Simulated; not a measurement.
# LuP: the band gap up the ladder of functionals

An exercise on one series of results from a longer session: the logs are not shown, and one member is left open.

The runs shown are made with an electronic-structure code. PAW datasets, plane waves. (Calculated; spin-unpolarised; the phase may be known or hypothetical.)

### The cell

The cell was relaxed beforehand with r2SCAN.

The sheet's in-plane cell has a = 4.458 Å, b = 4.458 Å (γ = 120.0°), and its outermost atoms lie 0.00 Å apart along the normal. Near Lu stand 3 P at 2.57 Å; near P stand 3 Lu at 2.57 Å.

As a file:

```
Lu P
1.0
     4.45827    0.00000    0.00000
    -2.22914    3.86098    0.00000
     0.00000    0.00000   24.60000
Lu P
1 1
Direct
  0.33333 0.66667 0.33329
  0.66667 0.33333 0.33338
```
Periodic in the plane only; c spans the vacuum.

Set-up of the first run:

Input file input.yaml:

```yaml
crystal:
  lattice:
    - [4.4582719794, 0.0, 0.0]
    - [-2.2291359897, 3.8609767911, 0.0]
    - [0.0, 0.0, 24.6]
  atoms:
    - { symbol: Lu, position: [0.3333333333, 0.6666666667, 0.3332898552] }
    - { symbol: P, position: [0.6666666667, 0.3333333333, 0.3333768115] }
  periodic: [true, true, false]
kpoints:
  mp_grid: { grid: [6, 6, 1] }
  band_path:
    path:
      - [0, 0, 0]
      - [0.5, 0, 0]
      - [0.3333333333333, 0.3333333333333, 0]
      - [0, 0, 0]
    npoints: 10
hamiltonian:
  xc: pbe
scf:
  occupations: { method: fermi_dirac, width: 0.02 }
  n_extra_bands: 4
output:
  forces: true
  stress: true
  eigenvalues: true
```

Started as:

```console
$ dft run input.yaml --threads 2 --pin off --max-ram 20275MiB --backend cpu --events-out ev --progress --plain --runs-dir out
```

Among the steps run: Band structure with PBE; Single point with r2SCAN; HSE06 at the same geometry; PBE+SOC at the same geometry; PBE0 at the same geometry; Single point with LDA; HSE06+SOC; LC-ωPBE; r2SCAN0 at the same geometry.

One table of the session follows, with a row left open; its other results are not shown here.

| level | gap (eV) |
| --- | --- |
| PBE | 1.76 |
| r2SCAN | 2.20 |
| HSE06 | 2.65 |
| PBE+SOC | 1.77 |
| PBE0 | 3.36 |
| LDA | ? |
| HSE06+SOC | 2.67 |
| LC-ωPBE | 7.39 |
| r2SCAN0 | 3.60 |

**Question.** Estimate the row for LDA.

**Answer.** gap (eV): 1.59. In the column «gap (eV)» it is the lowest.

Meshes: PBE 6×6×1, r2SCAN 6×6×1, HSE06 6×6×1, PBE+SOC 6×6×1, PBE0 6×6×1, LDA 6×6×1, HSE06+SOC 6×6×1, LC-ωPBE 6×6×1, r2SCAN0 6×6×1.

Against HSE06, PBE is short by 0.89 eV, at 66 % of it, and r2SCAN 83 %. PBE0 lies 0.71 eV above HSE06, which differs from it by screening the long-range exchange.

To keep in mind: Warnings in the runs' records: stress exchange threshold loose, stress scf threshold loose, xc potential rough in thin density.

Time and hardware: 9 timed runs behind this (inputs of 2 atoms) took 3.1 to 35 s of wall time each (median 23 s), on 2 threads of AMD EPYC 7R13 (Zen 3), plus one NVIDIA H100 GPU for 6 of the runs. Among them: LDA single point, 3.8 s on 2 threads; PBE band structure, 5.5 s on 2 threads; r2SCAN single point, 9.6 s on 2 threads; PBE0 single point, 25 s on one NVIDIA H100 GPU, with 2 threads; LC-wPBE single point, 28 s on one NVIDIA H100 GPU, with 2 threads; r2SCAN0 single point, 29 s on one NVIDIA H100 GPU, with 2 threads. Each time covers all that its run computed. The hosts were shared with other jobs. The program was a development build.
